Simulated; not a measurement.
Method: DFT PBE, scalar-relativistic, plane waves, PAW. Each cell gets a short relaxation within its symmetry: 420 eV, a coarse mesh through Γ, smearing of 0.2 eV, at most 16 steps to 0.08 eV/Å and 0.8 GPa. No spin polarisation. Energies are free energies per atom, good to about 0.1 eV/atom between metallic cells, end volumes are rough, and groups of ends are read at 0.1 Å.

Two trial cells of Zn3S5, not yet relaxed:

A.

```xyz
8
Lattice="5.6091 0.0000 0.0000 0.0000 5.6091 0.0000 0.0000 0.0000 5.6091" Properties=species:S:1:pos:R:3 pbc="T T T"
Zn    0.0000    2.8045    2.8045
Zn    2.8045    0.0000    2.8045
Zn    2.8045    2.8045    0.0000
S     2.8045    0.0000    0.0000
S     0.0000    2.8045    0.0000
S     0.0000    0.0000    2.8045
S     0.0000    0.0000    0.0000
S     2.8045    2.8045    2.8045
```

B.

```xyz
8
Lattice="-3.5537 3.5537 3.5537 3.5537 -3.5537 3.5537 3.5537 3.5537 -3.5537" Properties=species:S:1:pos:R:3 pbc="T T T"
Zn    3.5537    0.0000    0.0000
Zn    0.0000    3.5537    0.0000
Zn    0.0000    0.0000    3.5537
S     1.4695    1.4695    1.4695
S     2.0842    2.0842   -2.0842
S     2.0842   -2.0842    2.0842
S    -2.0842    2.0842    2.0842
S     0.0000    0.0000    0.0000
```

Question: Which is lower as given, and which after relaxing?

Answer: As given, A is lower by 0.37 eV/atom. Relaxed, A is lower by 0.41 eV/atom, so the order holds. A goes from Pm-3m at 22.1 Å³/atom to Pm-3m at 17.0 Å³/atom and gains 0.24 eV/atom. B goes from I-43m at 22.4 Å³/atom to I-43m at 17.2 Å³/atom and gains 0.20 eV/atom. The closest pair in A goes from Zn–S and S–S at 2.80 Å to Zn–S and S–S at 2.57 Å. The closest pair in B goes from S–S at 2.55 Å to S–S at 2.32 Å. At the end: counting S atoms around Zn (those within 1.25 times the shortest such distance or 1.15 times the sum of covalent radii, 1.27 where that leaves under three; a plus sign parts nearer from farther groups; the shortest distance is added where it exceeds 1.18 times the sum of covalent radii), A has Zn 6 and B has Zn 4+6 from 2.7 Å. B holds S–S units of three or more atoms (shortest 2.32 Å); in A the shortest S–S distance is 2.57 Å, near bonding range too. The lowest end among all the guesses of this search lies 0.22 eV/atom under the better of the two.

Cost: of two of the runs behind this (PBE cell relaxation; inputs of 8 atoms), the shorter took 26 s of wall time and the longer 30 s, on one thread of Intel Xeon at 2.5 GHz (Skylake/Cascade Lake). Launch command: `dft run input.yaml --threads 1 --pin off --max-ram 2560MiB --backend cpu --events-out ev --progress --plain --runs-dir out`. The hosts were shared with other jobs. The program was a development build.
